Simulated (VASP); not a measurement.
# Al₂O₃: relaxation of the cell

Al₂O₃, R-3c (no. 167), 10 atoms in the cell. MS2; PAW potentials Al_GW, O_GW (PBE set).

What the run is for: choice of potentials; Relaxation passes: 2.

## Input

INCAR.step1:
```
SYSTEM = Al2O3
  METAGGA = MS2
  ISMEAR = 0
  SIGMA = 0.03
  LWAVE = .FALSE.
  LCHARG = .FALSE.
  NSW = 60
  PREC = Accurate
  LASPH = .TRUE.
  LREAL = .FALSE.
  ALGO = Normal
  EDIFF = 1E-7
  NELM = 120
  GGA_COMPAT = .FALSE.
  IBRION = 2
  ISIF = 3
  EDIFFG = -0.005
  NELMIN = 4
  ENCUT = 690
  EFERMI = MIDGAP
  LMIXTAU = .TRUE.
  KPAR = 8
```

INCAR.step3, as INCAR.step1 but for:
```
- NSW = 60
- IBRION = 2
- ISIF = 3
- EDIFFG = -0.005
- NELMIN = 4
+ ISIF = 2
```

KPOINTS:
```
k-points
0
Gamma
  6 6 6
```

POSCAR.step1:
```
Al2O3
1.0
    2.3802500000      1.3742379782      4.3318666667
   -2.3802500000      1.3742379782      4.3318666667
    0.0000000000     -2.7484759565      4.3318666667
Al O
4 6
Direct
    0.8521600000      0.8521600000      0.8521600000
    0.6478400000      0.6478400000      0.6478400000
    0.1478400000      0.1478400000      0.1478400000
    0.3521600000      0.3521600000      0.3521600000
    0.0566800000      0.7500000000      0.4433200000
    0.7500000000      0.4433200000      0.0566800000
    0.4433200000      0.0566800000      0.7500000000
    0.9433200000      0.2500000000      0.5566800000
    0.2500000000      0.5566800000      0.9433200000
    0.5566800000      0.9433200000      0.2500000000
```

Commands (each step's output is kept before the next begins):
```
cat potpaw_PBE.64/Al_GW/POTCAR potpaw_PBE.64/O_GW/POTCAR > POTCAR
cp INCAR.step1 INCAR
cp POSCAR.step1 POSCAR
mpirun -np 8 vasp_std > vasp.out
cp CONTCAR POSCAR
mpirun -np 8 vasp_std > vasp.out
cp CONTCAR POSCAR
cp INCAR.step3 INCAR
mpirun -np 8 vasp_std > vasp.out
```

## Result

- Volume (A^3): 84.597
- Pressure left (GPa): -0.02
- Ionic steps: 7
- SCF steps in all: 96

Ionic steps (each pass sets up its plane waves anew for its first cell):

| Pass | Step | Energy (eV) | Largest force (eV/A) | Volume (A^3/atom) | Pressure (GPa) | SCF steps |
|---|---|---|---|---|---|---|
| 1 | 1 | -105.36519 | 0.0888 | 8.5018 | -1.30 | 19 |
| 1 | 2 | -105.36636 | 0.0263 | 8.4175 | 1.29 | 10 |
| 1 | 3 | -105.36794 | 0.0239 | 8.4535 | 0.17 | 9 |
| 1 | 4 | -105.36794 | 0.0256 | 8.4545 | 0.14 | 6 |
| 1 | 5 | -105.36807 | 0.0077 | 8.4608 | -0.05 | 8 |
| 1 | 6 | -105.36808 | 0.0044 | 8.4597 | -0.02 | 6 |
| 2 | 7 | -105.36740 | 0.0044 | 8.4597 | -0.02 | 19 |

The volume after each pass is 8.4597, 8.4597 A^3/atom.

VASP 6.6.1 took 1495 s on 8 cores (AMD EPYC 7R43 (Zen 3)), a shared host.
